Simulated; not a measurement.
## Equation of state of silver, dhcp (4H)

Theory: DFT, RPBE, plane waves (420 eV) with PAW, scalar-relativistic. (PAW data from PBE, frozen cores regenerated.)

The cell is scaled uniformly from the relaxed one, with fractional coordinates and shape fixed. Energies are extrapolated to zero smearing, pressures are those at the given smearing. Magnetic state: spin not included.

```tsv
V (Å³/atom)	E − E₀ (meV/atom)	P (GPa)
16.448	84.9	13.87
17.196	34.5	8.00
17.943	8.1	3.53
18.691	0.0	0.12
19.439	5.8	-2.47
20.186	22.1	-4.43
20.934	46.4	-5.90
```

(1) Fit a third-order Birch-Murnaghan equation.

Answers

(1) V₀ = 18.72 Å³/atom, B₀ = 73 GPa, B₀′ = 5.9.

Run times: 7 timed runs behind this (RPBE equation of state; inputs of 4 atoms) took 3.7 to 7.3 s of wall time each (median 5.4 s), on 2 threads of Arm Neoverse V2. The hosts were shared, and the program was a development build.
